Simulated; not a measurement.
Method: DFT PBE, scalar-relativistic, plane waves, PAW. Cutoff 420 eV, Γ-centred meshes of about 0.25 Å⁻¹ or finer for metals and 0.3 Å⁻¹ for insulators (2π included), Gaussian smearing. No spin polarisation. Cell and atoms relax within the symmetry of the start, first on a coarse mesh.

One candidate of a structure search for ZnCdSe₂ was a cell proposed by chemical analogy (R3m), with a guessed size:

```
Zn Cd Se
1.0
     2.07000    1.19512    6.76667
    -2.07000    1.19512    6.76667
     0.00000   -2.39023    6.76667
Zn Cd Se
1 1 2
Direct
  0.00000 0.00000 0.00000
  0.50000 0.50000 0.50000
  0.87500 0.87500 0.87500
  0.37500 0.37500 0.37500
```

Task: Where does the relaxation end?

Result: It goes from R3m at 25.1 Å³/atom to R3m at 26.6 Å³/atom. Conventional cell: a = 4.210 Å, c = 20.772 Å. Around Zn lie 4 Se at 2.47–2.54 Å; Cd is surrounded by 4 Se at 2.64–2.67 Å; Se on its first site is surrounded by 1 Zn at 2.47 Å and 3 Cd at 2.64 Å; Se on its second site has 3 Zn at 2.54 Å and 1 Cd at 2.67 Å.

```
Zn Cd Se
1.0
     2.10509    1.21537    6.92396
    -2.10509    1.21537    6.92396
     0.00000   -2.43074    6.92396
Zn Cd Se
1 1 2
Direct
  0.99963 0.99963 0.99963
  0.50151 0.50151 0.50151
  0.11877 0.11877 0.11877
  0.63009 0.63009 0.63009
```

Task: How far does this end lie above the lowest ZnCdSe₂ cell of the search, and what is that cell?

Result: It lies 20 meV/atom above the lowest cell, which is no proven ground state. That cell is of the chalcopyrite type. Space group I-42d (No. 122), tetragonal, a = 5.980 Å, c = 11.820 Å. Zn is surrounded by 4 Se at 2.49 Å; around Cd lie 4 Se at 2.68 Å; Se has 2 Zn at 2.49 Å and 2 Cd at 2.68 Å. Counting Se atoms around Cd and Zn (those within 1.25 times the shortest such distance or 1.15 times the sum of covalent radii), the guess's end and the lowest cell both have Zn 4, Cd 4. The lowest cell has 26.4 Å³/atom and a gap of 0.75 eV on its mesh, against a gap of 0.61 eV for the guess's end.

Kohn–Sham gaps at this level usually fall short of measured ones. The guess's end is held by its symmetry and can be a saddle point. Some types were kept out of the candidates beforehand, so the set may lack a known form.

Cost: 3 of the runs behind this (PBE cell relaxation; inputs of 4 to 8 atoms) took 22 s to 2.2 min of wall time each, on one thread of Arm Neoverse V2. Launch command: `dft run input.yaml --threads 1 --pin off --max-ram 2560MiB --backend cpu --events-out ev --progress --plain --runs-dir out`. The hosts were shared, and the program was a development build.
